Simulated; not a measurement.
## TlBiSe2: reading a single point

```
Bi Se Tl
1.0
     1.21136   -4.18316    0.00000
     1.21136   -1.91619   -3.71848
     7.82847    0.00000    0.00000
Bi Se Tl
1 2 1
Direct
  0.50000 0.50000 0.50000
  0.75000 0.75000 0.75000
  0.25000 0.25000 0.25000
  0.00000 0.00000 0.00000
```

Level: PBE, no spin polarisation; 420 eV; 9×9×9 Γ-centred mesh; fermi-dirac occupations (width 0.1 eV); the program, fixed geometry.

(1) Which atom feels the largest force, and which way?

(2) Is it stable against the elements?

(3) Is the cell too large or too small?

(4) What is the band gap?

(5) Describe some of the short contacts.

(6) What is the character of the valence top and the conduction bottom?

(7) How is the charge shared?

Origin: a known structure type with other elements, at an estimated volume, so it need not be a known compound. Caveats: an odd or shifted mesh can miss the band edges, so this level's true gap may be smaller; no spin-orbit coupling, which can shift this gap by tenths of an eV; the gap is not wide against the smearing.

## Answers

(1) The largest is on Se2 (and as large on other atoms): 1.16 eV/Å, components (-1.10, -0.32, -0.19). It makes 54° with the line to a nearest neighbour, Bi1 at 3.12 Å.

(2) -0.38 eV an atom against the elements' usual phases (free molecules for gases, crystals otherwise, with no correction for O₂ or N₂), so it is bound against them; other compounds may still compete. Relaxing would lower it.

(3) The pressure is -1.5 GPa (compression positive), so with the atoms held at these fractions the cell would first shrink; the forces are large, so a full relaxation may end otherwise. The principal stresses -2.2, -1.2, -1.2 GPa differ, so its shape would change too.

(4) The gap on the k mesh is 0.06 eV; the mesh may miss the band edges, so the true gap of this level can be smaller.

(5) Bi–Se at 3.12 Å: least valence density 0.21 e/Å³ and ELF 0.38 there. Se–Tl at 3.12 Å: least valence density 0.18 e/Å³ and ELF 0.21 there. These are pseudo-fields; inside the PAW spheres they differ from the all-electron ones.

(6) Within 0.7 eV of the edges, the states project mainly on Se p (60 %) and Tl s (20 %) below the gap and on Bi p (40 %), Tl p (24 %) and Se p (20 %) above it.

(7) Bader charges in e: Tl +0.52, Bi +0.96, Se -0.74. In the mean Bi gives up most and Se takes most.

The run behind this (4 atoms in its input) needed 36 s of wall time on one thread (processor not recorded). The program was a development build.
